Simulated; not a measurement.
Start of a relaxation of Zr3TiN4:

```cif
data_structure
_symmetry_space_group_name_H-M 'P4/mmm'
_symmetry_Int_Tables_number 123
_cell_length_a 3.3480
_cell_length_b 3.3480
_cell_length_c 9.4695
_cell_angle_alpha 90.000
_cell_angle_beta 90.000
_cell_angle_gamma 90.000
_cell_volume 106.14
loop_
_atom_site_label
_atom_site_type_symbol
_atom_site_symmetry_multiplicity
_atom_site_Wyckoff_symbol
_atom_site_fract_x
_atom_site_fract_y
_atom_site_fract_z
_atom_site_occupancy
Zr1 Zr 2 g 0.00000 0.00000 0.75000 1
Zr2 Zr 1 d 0.50000 0.50000 0.50000 1
Ti1 Ti 1 c 0.50000 0.50000 0.00000 1
N1 N 1 a 0.00000 0.00000 0.00000 1
N2 N 2 h 0.50000 0.50000 0.25000 1
N3 N 1 b 0.00000 0.00000 0.50000 1
```

All numbers below come from DFT PBE, scalar-relativistic, plane waves, PAW. Cutoff 420 eV, Gaussian smearing, Γ-centred meshes. Cell and atoms relax first on a coarse mesh and then on a finer one. In between, the cell is made exact in the group found at 0.06 Å. In metals the finer mesh still leaves noise of several meV/atom or more. The steps can't lower the symmetry of their start. Collinear spin, starting moments Ti 1.0 μB; they died out on the coarse mesh, so the last step has no spin.

A guess keeps its type if space group and coordination stay and the shape of the cell changes little (axis ratios within about 15 %, angles within 6°); the volume may change.

Question: Does this structure survive the relaxation?

Answer: It keeps its type. The symmetry stays P4/mmm (No. 123). The volume per atom shrinks by 12.6 %, from 13.3 to 11.6 Å³. The shortest distance goes from 2.37 Å (Ti–N and Zr–N) to 2.18 Å (Zr–N). The ratio c/a of the conventional cell changes by a factor of 1.00. Counting neighbours within 15 % of an atom's shortest distance, the start has N 6, Ti 6, Zr 6 and the end N 6, Ti 6, Zr 6.

Formation energies are uncorrected and refer to the elements' standard structures at the same level (N₂ as a molecule).

Question: At what energy does it end?

Answer: −1.68 eV/atom. It lies below the elements, which doesn't yet make it stable against other compounds or structures.

The last run used a 12×12×4 mesh (in the run's order of axes) for its 8-atom cell and Gaussian smearing of 0.10 eV. A structure relaxed within its symmetry needn't be a true minimum.

Wall times with 8 atoms in the input, where recorded: PBE single point, 37 s; PBE cell relaxation (2 runs), 2.2 to 2.4 min each. They ran on one thread of Arm Neoverse N1. Launch command: `dft run input.yaml --threads 1 --pin off --max-ram 2560MiB --backend cpu --events-out ev --progress --plain --runs-dir out`. This isn't a like-for-like benchmark. The hosts were shared, so the times are rough. The program was a development build.
